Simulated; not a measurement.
# Thickness series of a Cu/C/Cu junction, part 2 of 3

How fast does the current through Cu/C/Cu fall with each added layer? Both electrodes are Cu fcc(111); the barrier is C diamond(111) (whole bilayers). In the first transport cell, after relaxation, the nearest pair of electrode and barrier is Cu–C at 2.05 Å, along the normal, at the lower face and Cu–C at 2.05 Å, along the normal, at the upper one. All share a net of side 2.524 Å, which strains the lower electrode by -1.7 % and the barrier by +0.0 %, against typed lattice constants near PBE's. The first steps treat the bulk electrodes alone.

PBE DFT, plane waves, PAW files (the session's first sound run).

So far, transmission at the Fermi level (a spin, zone mean): step 4 (transmission over a wide range of energy) 0.135.

## 5. Conductance on a fine mesh, atomic planes in the barrier 4, gap between the electrodes 6.62 Å

System of this step: Cu/C/Cu. The cell holds 20 atoms: 16 Cu and 4 C. Its edges and angles: a = 2.524 Å, b = 2.524 Å, c = 50.294 Å, α = 90.0°, β = 90.0°, γ = 120.0°. Regions: left electrode, 8 atoms (8 Cu); barrier, 4 atoms (4 C); right electrode, 8 atoms (8 Cu). Vacuum lies along c.

The conductance needs T(E) within ten thermal energies of the Fermi level, on steps under 1.5 kT, and a finer mesh (36×36), since the current can rest on few wavevectors.

input.yaml

```yaml
crystal:
  lattice:
    - [2.524, 0.0, 0.0]
    - [-1.262, 2.1858481192, 0.0]
    - [0.0, 0.0, 50.2940369314]
  atoms:
    - { symbol: Cu, position: [0.66666667, 0.33333333, 0.1391815099] }
    - { symbol: Cu, position: [0.0, 0.0, 0.1813330529] }
    - { symbol: Cu, position: [0.33333333, 0.66666667, 0.2234845958] }
    - { symbol: Cu, position: [0.66666667, 0.33333333, 0.2656361387] }
    - { symbol: Cu, position: [0.0, 0.0, 0.3077876817] }
    - { symbol: Cu, position: [0.33333333, 0.66666667, 0.3499392246] }
    - { symbol: Cu, position: [0.66666667, 0.33333333, 0.3920907676] }
    - { symbol: Cu, position: [0.0, 0.0, 0.4341844064] }
    - { symbol: C, position: [0.0, 0.0, 0.47495191] }
    - { symbol: C, position: [0.33333333, 0.66666667, 0.4837794535] }
    - { symbol: C, position: [0.33333333, 0.66666667, 0.5155935885] }
    - { symbol: C, position: [0.66666667, 0.33333333, 0.5250480907] }
    - { symbol: Cu, position: [0.66666667, 0.33333333, 0.5658155942] }
    - { symbol: Cu, position: [0.0, 0.0, 0.6079092324] }
    - { symbol: Cu, position: [0.33333333, 0.66666667, 0.6500607754] }
    - { symbol: Cu, position: [0.66666667, 0.33333333, 0.6922123183] }
    - { symbol: Cu, position: [0.0, 0.0, 0.7343638613] }
    - { symbol: Cu, position: [0.33333333, 0.66666667, 0.7765154042] }
    - { symbol: Cu, position: [0.66666667, 0.33333333, 0.8186669471] }
    - { symbol: Cu, position: [0.0, 0.0, 0.8608184901] }
kpoints:
  mp_grid: { grid: [12, 12, 1] }
scf:
  occupations: { method: fermi_dirac, width: 0.1 }
  max_iter: 150
hamiltonian:
  xc: pbe
output:
  transmission:
    kmesh: [36, 36]
    e_range: [-0.26, 0.27]
    de: 0.0375
    leads: [[3, 4], [16, 17]]
```

Command:

```sh
dft run input.yaml --threads 4 --pin off --max-ram 12288MiB --backend cpu --events-out ev --progress --plain --runs-dir out
```

It took 56 s on 4 threads of Intel Xeon Platinum 8488C (Sapphire Rapids), shared host; peak memory 1.7 GiB.

Numbers from this step:

| Property | Result |
| --- | --- |
| free energy | -107002.7848 eV |
| Fermi energy | 11.33 eV |
| transmission at the Fermi level (a spin, zone mean) | 0.4887 |
| channels of the lower lead | 0.7708 |
| channels of the upper lead | 0.7708 |
| potential step in the lower lead | 28.6 meV |
| ballistic conductance of the lower lead | 1.08e15 S/m² |
| potential step in the upper lead | 11.9 meV |
| ballistic conductance of the upper lead | 1.08e15 S/m² |
| junction conductance | 6.88e14 S/m² |
| error estimates by source, in the log's order | 0.1, 0, 2.7, 4.6, 1.1 % |
| resistance-area product beyond the leads | 5.30e-4 Ω um² |

One spin. The transmission, zone mean by energy, zero at the Fermi level:

| energy (eV) | transmission, zone mean |
| --- | --- |
| -0.260 | 0.565 |
| -0.223 | 0.561 |
| -0.185 | 0.562 |
| -0.147 | 0.541 |
| -0.110 | 0.525 |
| -0.072 | 0.510 |
| -0.035 | 0.499 |
| 0.003 | 0.489 |
| 0.040 | 0.478 |
| 0.077 | 0.466 |
| 0.115 | 0.464 |
| 0.152 | 0.455 |
| 0.190 | 0.446 |
| 0.228 | 0.437 |
| 0.265 | 0.427 |

One spin. Table of open channels, zone mean by energy, zero at the Fermi level:

| energy (eV) | lower lead | upper lead |
| --- | --- | --- |
| -0.260 | 0.752 | 0.752 |
| -0.223 | 0.762 | 0.762 |
| -0.185 | 0.775 | 0.775 |
| -0.147 | 0.771 | 0.771 |
| -0.110 | 0.771 | 0.771 |
| -0.072 | 0.762 | 0.762 |
| -0.035 | 0.771 | 0.771 |
| 0.003 | 0.771 | 0.771 |
| 0.040 | 0.771 | 0.771 |
| 0.077 | 0.771 | 0.771 |
| 0.115 | 0.780 | 0.775 |
| 0.152 | 0.780 | 0.780 |
| 0.190 | 0.789 | 0.789 |
| 0.228 | 0.808 | 0.799 |
| 0.265 | 0.808 | 0.808 |

Transmission over k1 and k2. At 0.0025 eV from the Fermi level.

Ten even steps from '0' (0.000) to '9' (0.999), each cell a mean:
```
645787531001246875656630000000000346
668765443333334556776640000000000004
886554444555555444556775000000000000
644444456677777665544444600000000000
012345567788999887665543210000000000
001345678899999999987765420000000000
311346788999999999999987653112200000
843346789999986556899999875433660000
685445689999851000136999987644468536
667544578999850000000489998754457756
649754467899971000000038999865445875
664865456789997100000005899986544685
665686445678999741000004899987654468
820238534567899997532247899998754346
600000522245788999998889999998764322
000000000013567889999999999987764310
000000000001245567788999998876654320
300000000001444445567788887765544433
800000000000276554445566666554444556
620000000000006877655444444444455688
661100000000002665777653211123467874
666545510001556666556777610002788655
```
Columns: k1 (b1) from -0.5 to 0.472; rows upwards: k2 (b2) from -0.5 to 0.472.

G = 6.9e14 S/m² (1/G = 0.00145 Ω µm²). The largest error estimate is 4.6 %, from the leads' potential steps. In the worse lead the potential repeats within 29 meV, which the program flags as too much for a lead, so G carries that doubt. By hand, Landauer's formula with T at one energy: G = (e²/h) ΣT / A = 3.874e-5 S × 0.977 / 5.517 Å² = 6.9e14 S/m², with T summed over both spins. The printed value averages T over the Fermi window and is 1.0 times this.

## 6. Conductance, 24 atoms

System of this step: Cu/C/Cu. The cell holds 24 atoms: 16 Cu and 8 C. Cell: a = 2.524 Å, b = 2.524 Å, c = 54.425 Å, α = 90.0°, β = 90.0°, γ = 120.0°. Regions: left electrode, 8 atoms (8 Cu); barrier, 8 atoms (8 C); right electrode, 8 atoms (8 Cu). Vacuum lies along c.

Barrier layers are added or taken out in the middle, and the relaxed faces stay.

input.yaml

```yaml
crystal:
  lattice:
    - [2.524, 0.0, 0.0]
    - [-1.262, 2.1858481192, 0.0]
    - [0.0, 0.0, 54.4249535467]
  atoms:
    - { symbol: Cu, position: [0.66666667, 0.33333333, 0.1286174731] }
    - { symbol: Cu, position: [0.0, 0.0, 0.1675696654] }
    - { symbol: Cu, position: [0.33333333, 0.66666667, 0.2065218578] }
    - { symbol: Cu, position: [0.66666667, 0.33333333, 0.2454740501] }
    - { symbol: Cu, position: [0.0, 0.0, 0.2844262424] }
    - { symbol: Cu, position: [0.33333333, 0.66666667, 0.3233784347] }
    - { symbol: Cu, position: [0.66666667, 0.33333333, 0.362330627] }
    - { symbol: Cu, position: [0.0, 0.0, 0.4012293102] }
    - { symbol: C, position: [0.0, 0.0, 0.4389025134] }
    - { symbol: C, position: [0.33333333, 0.66666667, 0.4470600362] }
    - { symbol: C, position: [0.33333333, 0.66666667, 0.4764594417] }
    - { symbol: C, position: [0.66666667, 0.33333333, 0.4855899833] }
    - { symbol: C, position: [0.66666667, 0.33333333, 0.5144100169] }
    - { symbol: C, position: [0.0, 0.0, 0.5235405588] }
    - { symbol: C, position: [0.0, 0.0, 0.5529399635] }
    - { symbol: C, position: [0.33333333, 0.66666667, 0.5610974873] }
    - { symbol: Cu, position: [0.33333333, 0.66666667, 0.5987706903] }
    - { symbol: Cu, position: [0.66666667, 0.33333333, 0.637669373] }
    - { symbol: Cu, position: [0.0, 0.0, 0.6766215653] }
    - { symbol: Cu, position: [0.33333333, 0.66666667, 0.7155737576] }
    - { symbol: Cu, position: [0.66666667, 0.33333333, 0.7545259499] }
    - { symbol: Cu, position: [0.0, 0.0, 0.7934781422] }
    - { symbol: Cu, position: [0.33333333, 0.66666667, 0.8324303346] }
    - { symbol: Cu, position: [0.66666667, 0.33333333, 0.8713825269] }
kpoints:
  mp_grid: { grid: [12, 12, 1] }
scf:
  occupations: { method: fermi_dirac, width: 0.1 }
  max_iter: 150
hamiltonian:
  xc: pbe
output:
  transmission:
    kmesh: [36, 36]
    e_range: [-0.26, 0.27]
    de: 0.0375
    leads: [[3, 4], [20, 21]]
```

The job ended after 50 s (4 threads; peak memory 1.9 GiB; 3.1 min of CPU time).

This step gave:

```
free energy                                         : -108005.8180 eV
Fermi energy                                        : 11.48 eV
transmission at the Fermi level (a spin, zone mean) : 0.1407
potential step in the lower lead                    : 28.7 meV
potential step in the upper lead                    : 8.1 meV
junction conductance                                : 1.99e14 S/m²
error estimates by source, in the log's order       : 0.1, 0, 6.5, 6.1, 2.5 %
resistance-area product beyond the leads            : 0.004106 Ω um²
```

One spin. The transmission, zone mean by energy, zero at the Fermi level:

| energy (eV) | transmission, zone mean |
| --- | --- |
| -0.260 | 0.196 |
| -0.223 | 0.185 |
| -0.185 | 0.190 |
| -0.147 | 0.172 |
| -0.110 | 0.162 |
| -0.072 | 0.154 |
| -0.035 | 0.147 |
| 0.003 | 0.141 |
| 0.040 | 0.135 |
| 0.077 | 0.129 |
| 0.115 | 0.123 |
| 0.152 | 0.116 |
| 0.190 | 0.110 |
| 0.228 | 0.103 |
| 0.265 | 0.0962 |

One spin. The open channels, zone mean by energy, zero at the Fermi level:

| energy (eV) | lower lead | upper lead |
| --- | --- | --- |
| -0.260 | 0.752 | 0.752 |
| -0.223 | 0.762 | 0.752 |
| -0.185 | 0.775 | 0.775 |
| -0.147 | 0.771 | 0.775 |
| -0.110 | 0.771 | 0.771 |
| -0.072 | 0.762 | 0.762 |
| -0.035 | 0.771 | 0.771 |
| 0.003 | 0.771 | 0.771 |
| 0.040 | 0.771 | 0.771 |
| 0.077 | 0.771 | 0.771 |
| 0.115 | 0.780 | 0.775 |
| 0.152 | 0.780 | 0.780 |
| 0.190 | 0.789 | 0.789 |
| 0.228 | 0.808 | 0.799 |
| 0.265 | 0.808 | 0.808 |

Transmission over k1 and k2. At 0.0025 eV from the Fermi level.

Ten even steps from '_' (0.000) to '@' (0.983), each cell a mean:
```
::====..________________________..--::--::..__________________________..
..::__________________________________..::..____________________________
________________________________________________________________________
________________________________________________________________________
____________________......::......______________________________________
________________......::--======--::......______________________________
______________....::--==**##%%%%##**++--::....__________________________
______________..::--++**%%@@@@%%%%%%%%%%**==--....______________________
..____________....--++%%@@@@::______::++@@%%**==::..____________________
::::____________..::==##@@%%____________..**@@##==::..____________::::::
--==..____________..::++%%@@::______________**@@##--::..____________----
::::==..____________..::++%%@@--______________@@@@**--....____________==
........______________..--++%%@@**..__________%%@@##++--..______________
________________________..::==**%%@@##++====##@@@@##++--::..____________
__________________________....::--++**%%%%@@@@%%##++==::....____________
______________________________....::::--++++**++==--::....______________
______________________________________....::::::::::....________________
____________________________________________........____________________
________________________________________________________________________
..______________________________..____________________________________..
::..__________________________..::==....__________________________..::==
--::::..______________________..::::----::..______________________::----
```
Columns: k1 (b1) from -0.5 to 0.472; rows upwards: k2 (b2) from -0.5 to 0.472.

G = 2.0e14 S/m² (1/G = 0.00503 Ω µm²), 0.29 times the step before of this kind. The largest error estimate is 6.5 %, from the mesh across the current. In the worse lead the potential repeats within 29 meV, which the program flags as too much for a lead, so G carries that doubt.

## 7. Conductance on a fine mesh, atomic planes in the barrier 10, gap between the electrodes 12.82 Å

System of this step: Cu/C/Cu. The cell holds 26 atoms: 16 Cu and 10 C. Cell: a = 2.524 Å, b = 2.524 Å, c = 56.490 Å, α = 90.0°, β = 90.0°, γ = 120.0°. Regions: left electrode, 8 atoms (8 Cu); barrier, 10 atoms (10 C); right electrode, 8 atoms (8 Cu). Vacuum lies along c.

input.yaml

```yaml
crystal:
  lattice:
    - [2.524, 0.0, 0.0]
    - [-1.262, 2.1858481192, 0.0]
    - [0.0, 0.0, 56.4904118544]
  atoms:
    - { symbol: Cu, position: [0.66666667, 0.33333333, 0.1239148339] }
    - { symbol: Cu, position: [0.0, 0.0, 0.1614428176] }
    - { symbol: Cu, position: [0.33333333, 0.66666667, 0.1989708013] }
    - { symbol: Cu, position: [0.66666667, 0.33333333, 0.2364987851] }
    - { symbol: Cu, position: [0.0, 0.0, 0.2740267688] }
    - { symbol: Cu, position: [0.33333333, 0.66666667, 0.3115547526] }
    - { symbol: Cu, position: [0.66666667, 0.33333333, 0.3490827363] }
    - { symbol: Cu, position: [0.0, 0.0, 0.3865591674] }
[... 14 atom lines left out ...]
    - { symbol: Cu, position: [0.0, 0.0, 0.7635012149] }
    - { symbol: Cu, position: [0.33333333, 0.66666667, 0.8010291987] }
    - { symbol: Cu, position: [0.66666667, 0.33333333, 0.8385571824] }
    - { symbol: Cu, position: [0.0, 0.0, 0.8760851661] }
kpoints:
  mp_grid: { grid: [12, 12, 1] }
scf:
  occupations: { method: fermi_dirac, width: 0.1 }
  max_iter: 150
hamiltonian:
  xc: pbe
output:
  transmission:
    kmesh: [36, 36]
    e_range: [-0.26, 0.27]
    de: 0.0375
    leads: [[3, 4], [22, 23]]
```

Elapsed: 50 s, on 4 threads; peak memory 2 GiB.

G = 1.0e14 S/m² (1/G = 0.00956 Ω µm²), 0.53 times the step before of this kind. The largest error estimate is 15 %, from the mesh across the current. In the worse lead the potential repeats within 29 meV, which the program flags as too much for a lead, so G carries that doubt.

## 8. Conductance on a fine mesh, atomic planes in the barrier 12, gap between the electrodes 14.88 Å

System of this step: Cu/C/Cu. The cell holds 28 atoms: 16 Cu and 12 C. Its edges and angles: a = 2.524 Å, b = 2.524 Å, c = 58.556 Å, α = 90.0°, β = 90.0°, γ = 120.0°. Regions: left electrode, 8 atoms (8 Cu); barrier, 12 atoms (12 C); right electrode, 8 atoms (8 Cu). Vacuum lies along c.

input.yaml

```yaml
crystal:
  lattice:
    - [2.524, 0.0, 0.0]
    - [-1.262, 2.1858481192, 0.0]
    - [0.0, 0.0, 58.5558701621]
  atoms:
    - { symbol: Cu, position: [0.66666667, 0.33333333, 0.1195439497] }
    - { symbol: Cu, position: [0.0, 0.0, 0.155748198] }
    - { symbol: Cu, position: [0.33333333, 0.66666667, 0.1919524462] }
    - { symbol: Cu, position: [0.66666667, 0.33333333, 0.2281566944] }
    - { symbol: Cu, position: [0.0, 0.0, 0.2643609426] }
    - { symbol: Cu, position: [0.33333333, 0.66666667, 0.3005651908] }
    - { symbol: Cu, position: [0.66666667, 0.33333333, 0.336769439] }
    - { symbol: Cu, position: [0.0, 0.0, 0.372923953] }
[... 16 atom lines left out ...]
    - { symbol: Cu, position: [0.33333333, 0.66666667, 0.7718433056] }
    - { symbol: Cu, position: [0.66666667, 0.33333333, 0.8080475538] }
    - { symbol: Cu, position: [0.0, 0.0, 0.844251802] }
    - { symbol: Cu, position: [0.33333333, 0.66666667, 0.8804560503] }
kpoints:
  mp_grid: { grid: [12, 12, 1] }
scf:
  occupations: { method: fermi_dirac, width: 0.1 }
  max_iter: 150
hamiltonian:
  xc: pbe
output:
  transmission:
    kmesh: [36, 36]
    e_range: [-0.26, 0.27]
    de: 0.0375
    leads: [[3, 4], [24, 25]]
```

It took 54 s on 4 threads; peak memory 2.1 GiB.

G = 5.9e13 S/m² (1/G = 0.0170 Ω µm²), 0.56 times the step before of this kind. The largest error estimate is 27 %, from the mesh across the current. In the worse lead the potential repeats within 29 meV, which the program flags as too much for a lead, so G carries that doubt.

## 9. Conductance, atomic planes in the barrier 16, gap between the electrodes 19.01 Å

System of this step: Cu/C/Cu. The cell holds 32 atoms: 16 Cu and 16 C. Its edges and angles: a = 2.524 Å, b = 2.524 Å, c = 62.687 Å, α = 90.0°, β = 90.0°, γ = 120.0°. Regions: left electrode, 8 atoms (8 Cu); barrier, 16 atoms (16 C); right electrode, 8 atoms (8 Cu). Vacuum lies along c.

input.yaml

```yaml
crystal:
  lattice:
    - [2.524, 0.0, 0.0]
    - [-1.262, 2.1858481192, 0.0]
    - [0.0, 0.0, 62.6867867774]
  atoms:
    - { symbol: Cu, position: [0.66666667, 0.33333333, 0.1116662755] }
    - { symbol: Cu, position: [0.0, 0.0, 0.1454847461] }
    - { symbol: Cu, position: [0.33333333, 0.66666667, 0.1793032167] }
    - { symbol: Cu, position: [0.66666667, 0.33333333, 0.2131216873] }
    - { symbol: Cu, position: [0.0, 0.0, 0.246940158] }
    - { symbol: Cu, position: [0.33333333, 0.66666667, 0.2807586286] }
    - { symbol: Cu, position: [0.66666667, 0.33333333, 0.3145770992] }
    - { symbol: Cu, position: [0.0, 0.0, 0.348349113] }
[... 20 atom lines left out ...]
    - { symbol: Cu, position: [0.0, 0.0, 0.7868783127] }
    - { symbol: Cu, position: [0.33333333, 0.66666667, 0.8206967833] }
    - { symbol: Cu, position: [0.66666667, 0.33333333, 0.8545152539] }
    - { symbol: Cu, position: [0.0, 0.0, 0.8883337245] }
kpoints:
  mp_grid: { grid: [12, 12, 1] }
scf:
  occupations: { method: fermi_dirac, width: 0.1 }
  max_iter: 150
hamiltonian:
  xc: pbe
output:
  transmission:
    kmesh: [36, 36]
    e_range: [-0.26, 0.27]
    de: 0.0375
    leads: [[3, 4], [28, 29]]
```

Elapsed: 62 s, on 4 threads; peak memory 2.3 GiB; 3.9 min of CPU time.

G = 1.7e13 S/m² (1/G = 0.0587 Ω µm²), 0.29 times the step before of this kind. The largest error estimate is 53 %, from the mesh across the current. In the worse lead the potential repeats within 29 meV, which the program flags as too much for a lead, so G carries that doubt.

## 10. Conductance on a fine mesh, atomic planes in the barrier 20, gap between the electrodes 23.14 Å

System of this step: Cu/C/Cu. The cell holds 36 atoms: 16 Cu and 20 C. Cell: a = 2.524 Å, b = 2.524 Å, c = 66.818 Å, α = 90.0°, β = 90.0°, γ = 120.0°. Regions: left electrode, 8 atoms (8 Cu); barrier, 20 atoms (20 C); right electrode, 8 atoms (8 Cu). Vacuum lies along c.

input.yaml

```yaml
crystal:
  lattice:
    - [2.524, 0.0, 0.0]
    - [-1.262, 2.1858481192, 0.0]
    - [0.0, 0.0, 66.8177033928]
  atoms:
    - { symbol: Cu, position: [0.66666667, 0.33333333, 0.1047626549] }
    - { symbol: Cu, position: [0.0, 0.0, 0.136490343] }
    - { symbol: Cu, position: [0.33333333, 0.66666667, 0.1682180312] }
    - { symbol: Cu, position: [0.66666667, 0.33333333, 0.1999457194] }
    - { symbol: Cu, position: [0.0, 0.0, 0.2316734076] }
    - { symbol: Cu, position: [0.33333333, 0.66666667, 0.2634010957] }
    - { symbol: Cu, position: [0.66666667, 0.33333333, 0.2951287839] }
    - { symbol: Cu, position: [0.0, 0.0, 0.3268128873] }
[... 24 atom lines left out ...]
    - { symbol: Cu, position: [0.66666667, 0.33333333, 0.8000542806] }
    - { symbol: Cu, position: [0.0, 0.0, 0.8317819688] }
    - { symbol: Cu, position: [0.33333333, 0.66666667, 0.863509657] }
    - { symbol: Cu, position: [0.66666667, 0.33333333, 0.8952373451] }
kpoints:
  mp_grid: { grid: [12, 12, 1] }
scf:
  occupations: { method: fermi_dirac, width: 0.1 }
  max_iter: 150
hamiltonian:
  xc: pbe
output:
  transmission:
    kmesh: [36, 36]
    e_range: [-0.26, 0.27]
    de: 0.0375
    leads: [[3, 4], [32, 33]]
```

Wall time 69 s (4 threads); peak memory 2.5 GiB; 4.4 min of CPU time.

One spin. Transmission, zone mean against energy, zero at the Fermi level:

| energy (eV) | transmission, zone mean |
| --- | --- |
| -0.260 | 0.00402 |
| -0.223 | 0.00379 |
| -0.185 | 0.00355 |
| -0.147 | 0.00321 |
| -0.110 | 0.00294 |
| -0.072 | 0.00254 |
| -0.035 | 0.00258 |
| 0.003 | 0.00270 |
| 0.040 | 0.00297 |
| 0.077 | 0.00325 |
| 0.115 | 0.00232 |
| 0.152 | 0.00267 |
| 0.190 | 0.00346 |
| 0.228 | 0.00635 |
| 0.265 | 0.00102 |

G = 3.9e12 S/m² (1/G = 0.260 Ω µm²), 0.23 times the step before of this kind. The largest error estimate is 65 %, from the mesh across the current. In the worse lead the potential repeats within 29 meV, which the program flags as too much for a lead, so G carries that doubt.

(Part 2 of 3 ends here.)

[Logs are printed without paths, hosts, clocks, repeated set-up lines and the standing remarks that a program may print on its own settings, such as how far it seeks lower states.]

[Hosts, paths, dates, database ids (printed as entryN), source tags and the programs' standing remarks are cut or masked in the printed files.]
